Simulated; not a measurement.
ThS2 (cotunnite start) from one functional to the next

The compound was started in one structure type and brought to zero pressure at each level (plane-wave PAW code unnamed, Gaussian smearing of 0.05 eV, scalar-relativistic unless SOC, spin–orbit coupling, is named).

Whether the compound forms in this structure isn't claimed.

The cell at PBE (neighbours within 15 % of each site's shortest distance, so a longer bond may be listed from one end only): Symmetry: Pnma, No. 62, orthorhombic system. Conventional cell: a = 7.278 Å, b = 4.299 Å, c = 8.648 Å, α = 90.00°, β = 90.00°, γ = 90.00°. Around Th (site symmetry m) lie 7 S at 2.81 to 2.98 Å. Around S (site symmetry m) lie 4 Th at 2.81 to 2.86 Å and 2 S at 3.20 Å. S (site symmetry m) is surrounded by 5 Th at 2.93 to 3.29 Å and 4 S at 3.34 to 3.36 Å.

```csv
level,cutoff (eV),k-mesh,final group,a (Å),b (Å),c (Å),V (Å³/atom),gap (eV),B0 (GPa),E_f (eV/atom)
PBE,420,4×6×4,Pnma,7.278,4.299,8.648,22.55,1.04,–,-2.00
r²SCAN,500,4×6×4,Pnma,7.288,4.310,8.646,22.63,1.42,95,-2.30
```

Volumes against PBE: r²SCAN +0.4 %. r²SCAN widens the gap by 0.38 eV over PBE, as meta-GGAs in the generalised Kohn–Sham scheme often do. The formation energy spans 0.30 eV/atom over the functionals (r²SCAN lowest, PBE highest); the spread holds the functional's effect on the elements as well as on the compound.

Spin–orbit coupling is left out, which matters for the heaviest elements here. All functionals run on datasets generated with PBE. Gaps are (generalised) Kohn–Sham gaps. E_f is the formation energy from the elements run alike, at 0 K, without zero-point energy or dispersion between the molecules, chains or layers of the solid elements; it is good to about 0.01 eV/atom as a calculation.

All runs used the PAW datasets of the set soft_2.

Both functionals describe ThS2 as a semiconductor with nearly the same cell, yet they differ clearly in the gap and the formation energy. The gap fits a closed-shell Th(IV) sulfide: thorium's valence electrons are formally transferred to sulfur, leaving a filled, mainly S 3p valence band below empty Th 6d and 5f states. The shortest S–S contacts, 3.20 Å, are far too long for disulfide bonds, which supports sulfide anions and the tetravalent assignment.

The cell changes little because strong, polar Th–S attraction balanced against closed-shell repulsion fixes the distances, and both functionals capture that balance similarly. The gap depends instead on the separation between sulfur-derived and thorium-derived levels, which probably responds more directly to the exchange-correlation treatment. The wider r²SCAN gap therefore needn't signal a change in bonding, nor does the more negative formation energy by itself prove stronger Th–S bonds. The negative formation energies favour the compound over its elements, but don't test it against decomposition into other thorium sulfides.

Wall times with 12 atoms in the input, where recorded: PBE single point, 25 s; PBE fixed-volume relaxation (7 runs), 23 to 44 s each; r2SCAN single point, 34 s; r2SCAN fixed-volume relaxation (5 runs), 41 to 64 s each. They ran on 8 threads (processor not recorded). This isn't a like-for-like benchmark. The program was a development build.
